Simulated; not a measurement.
ThSb₂ (UAs2-type structure)

The computed numbers are results of PBE with spin–orbit coupling (two-component spinors) in a plane-wave PAW code at 420 eV, Γ-centred 6×6×4 mesh, 0.05 eV Gaussian smearing. The datasets are the program's generated set soft_2.

```
Th Sb
1.0
     4.42316    0.00000    0.00000
     0.00000    4.42316    0.00000
     0.00000    0.00000    9.14975
Th Sb
2 4
Direct
  0.50000 0.00000 0.27697
  0.00000 0.50000 0.72303
  0.50000 0.00000 0.63553
  0.00000 0.50000 0.36447
  0.00000 0.00000 0.00000
  0.50000 0.50000 0.00000
```

The start was a prototype's sites filled with these elements; the Crystallography Open Database holds the compound in this structure.

The pressure at this geometry is -0.1 GPa.

Which orbitals carry the states at the Fermi level, and how many states are there?

Within 0.1 eV of it: Sb 5p 58 %, Th 5f 20 %, Th 6d 15 % (shares among the projected shells). The density of states at the Fermi level is about 2.3 states/eV per cell, averaged over 0.3 eV.

Density of states (tetrahedra, averaged over 0.4 eV; states/eV per cell of 6 atoms; energy in eV from the Fermi level; projections on Löwdin-orthogonalised atomic orbitals, summed over sites):

```
    E  total  Sb 5p  Th 6d  Th 5f j=5/2  Th 5f j=7/2  Sb 5s
-7.65    0.7    0.0    0.1          0.0          0.0    0.6
-7.25    0.5    0.1    0.1          0.0          0.0    0.4
-6.85    0.2    0.0    0.0          0.0          0.0    0.2
-6.45    0.0    0.0    0.0          0.0          0.0    0.0
-6.05    0.0    0.0    0.0          0.0          0.0    0.0
-5.65    0.0    0.0    0.0          0.0          0.0    0.0
-5.25    0.0    0.0    0.0          0.0          0.0    0.0
-4.85    0.6    0.5    0.1          0.0          0.0    0.0
-4.45    1.2    0.9    0.1          0.0          0.0    0.1
-4.05    3.1    2.1    0.5          0.0          0.0    0.1
-3.65    3.4    2.2    0.5          0.0          0.0    0.2
-3.25    2.2    1.5    0.4          0.0          0.0    0.1
-2.85    5.0    3.2    1.1          0.0          0.1    0.2
-2.45    4.8    3.1    1.3          0.0          0.1    0.1
-2.05    6.6    4.0    2.0          0.1          0.1    0.1
-1.65    6.4    3.7    2.0          0.1          0.2    0.1
-1.25    6.0    3.6    1.7          0.2          0.2    0.1
-0.85    4.7    2.8    1.1          0.3          0.3    0.1
-0.45    4.2    2.5    0.9          0.4          0.2    0.1
-0.05    2.4    1.3    0.4          0.3          0.2    0.1
 0.35    2.6    1.2    0.5          0.4          0.2    0.1
 0.75    1.9    0.7    0.4          0.5          0.2    0.1
 1.15    4.3    0.7    1.2          1.5          0.6    0.1
 1.55   12.1    0.6    2.4          6.8          1.5    0.1
 1.95   16.6    0.7    2.3          9.1          3.7    0.2
```

Wall-clock times with 6 atoms in the input: PBE single point, 34 s; PBE single point with spin-orbit coupling, 65 s. They ran on 4 threads of Arm Neoverse V1. Launch command: `dft run input.yaml --threads 4 --pin off --max-ram 8192MiB --backend cpu --events-out ev --progress --plain --runs-dir out`. Each time covers all that its run computed. The hosts were shared with other jobs. The program was a development build.
